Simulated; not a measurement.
## Relaxing an invented MgCd4S3 structure

These are results of DFT PBE, scalar-relativistic, plane waves, PAW, not measurements. Cutoff 420 eV, Gaussian smearing, Γ-centred meshes. Cell and atoms relax first on a coarse mesh, the cell is then made exact in the group found at 0.06 to 0.08 Å, and last on a converged mesh; the steps can't lower the symmetry of their start. No spin polarisation.

This trial cell of MgCd4S3 was written down by chemical analogy (P-3m1, No. 164). Its size is a guess.

```xyz
8
Lattice="4.1000 0.0000 0.0000 -2.0500 3.5507 0.0000 0.0000 0.0000 12.1000" Properties=species:S:1:pos:R:3 pbc="T T T"
Mg    0.0000    0.0000    0.0000
Cd    2.0500    1.1836    4.9610
Cd    0.0000    2.3671    7.1390
Cd    2.0500    1.1836    2.2990
Cd    0.0000    2.3671    9.8010
S     0.0000    0.0000    6.0500
S     0.0000    2.3671    1.2100
S     2.0500    1.1836   10.8900
```

Energies over the elements count from the elements' standard structures at the same level, with no fitted energy shifts.

Problem. Which structure results?

Solution. The symmetry stays P-3m1 (No. 164). The volume per atom grows by 6.8 %, from 22.0 to 23.5 Å³. The shortest distance goes from 2.61 Å (Cd–S) to 2.66 Å (Mg–S). The ratio c/a of the conventional cell changes by a factor of 1.29. Conventional cell: a = 3.845 Å, c = 14.691 Å. Mg has 6 S at 2.66 Å; Cd on its first site has 1 Cd at 2.70 Å and 3 S at 2.73 Å; Cd on its second site is surrounded by 1 Cd at 2.70 Å and 3 S at 2.74 Å; around S on a site of symmetry -3m lie 6 Cd at 2.73 Å; around S on a site of symmetry 3m lie 3 Mg at 2.66 Å and 3 Cd at 2.74 Å.

```cif
data_structure
_symmetry_space_group_name_H-M 'P-3m1'
_symmetry_Int_Tables_number 164
_cell_length_a 3.8450
_cell_length_b 3.8450
_cell_length_c 14.6915
_cell_angle_alpha 90.000
_cell_angle_beta 90.000
_cell_angle_gamma 120.000
_cell_volume 188.10
loop_
_atom_site_label
_atom_site_type_symbol
_atom_site_symmetry_multiplicity
_atom_site_Wyckoff_symbol
_atom_site_fract_x
_atom_site_fract_y
_atom_site_fract_z
_atom_site_occupancy
Mg1 Mg 1 a 0.00000 0.00000 0.00000 1
Cd1 Cd 2 d 0.66667 0.33333 0.39191 1
Cd2 Cd 2 d 0.66667 0.33333 0.20838 1
S1 S 1 b 0.00000 0.00000 0.50000 1
S2 S 2 d 0.33333 0.66667 0.09921 1
```

Problem. How does it come out in energy, and is it a metal?

Solution.

- Energy over the elements: −0.586 eV/atom
- Gap on the 12×12×2 mesh of the 8-atom cell: 0.89 eV

A negative formation energy is needed for stability but isn't enough: competing phases decide.

The last run used Gaussian smearing of 0.02 eV. Kohn–Sham gaps at this level usually fall short of measured ones. The reference form of S is held partly by dispersion forces, which this level lacks. A later test with randomly moved atoms came back to the same energy, though modes that don't fit the test's cell weren't probed.

Timing: of two of the runs behind this (PBE cell relaxation; inputs of 8 atoms), the shorter took 74 s of wall time and the longer 93 s, on one thread of Intel Xeon Platinum 8259CL (Skylake/Cascade Lake). Launch command: `dft run input.yaml --threads 1 --pin off --max-ram 2560MiB --backend cpu --events-out ev --progress --plain --runs-dir out`. The hosts were shared with other jobs. The program was a development build.
